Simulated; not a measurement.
## Notes on LiSnPd

```
CELL_PARAMETERS angstrom
0.00826 3.25399 3.25310
3.25550 0.00169 3.25968
3.25718 3.26225 0.00001
ATOMIC_POSITIONS crystal
Sn 0.11101 0.03087 0.95273
Li 0.76264 0.62901 0.80056
Pd 0.19441 0.28910 0.21233
```

Single point with r2SCAN, no spin polarisation. Cutoff 500 eV, PAW datasets, 5×5×5 (shifted by 0.5, 0.5, 0.5 steps) k mesh, fermi-dirac filling (width 0.1 eV).

Is it stable against the elements?

0.24 eV an atom against the elements' usual phases (free molecules for gases, crystals otherwise, with no correction for O₂ or N₂), so at this geometry it isn't bound against them. Relaxing would lower it.

Where is the largest force?

The largest is on Sn1: 4.66 eV/Å, components (-3.23, -1.24, -3.12). It makes 163° with the line to a nearest neighbour, Pd3 at 2.31 Å, pointing away from it.

Describe some of the short contacts.

Sn–Pd at 2.31 Å: least valence density 0.69 e/Å³ and ELF 0.30 there. Sn–Li at 2.33 Å: least valence density 0.18 e/Å³ and ELF 0.06 there. These are pseudo-fields; inside the PAW spheres they differ from the all-electron ones.

What does the stress say?

The pressure is 3.3 GPa (compression positive), so with the atoms held at these fractions the cell would first expand; the forces are large, so a full relaxation may end otherwise. The principal stresses -6.8, 5.2, 11.6 GPa differ, so its shape would change too.

What happens at the Fermi level?

It is a metal, with about 1.5 states/eV a cell as the mean within 0.25 eV of the Fermi level, mostly Sn p (68 %) and Pd d (20 %).

Origin: a cell with a point defect, so it need not be a known compound. Caveats: the k mesh is coarse if the cell is a metal; atoms or cell far from equilibrium.

Run time: the run behind this (3 atoms in its input) took 31 s of wall time on 2 threads (processor not recorded). The program was a development build.
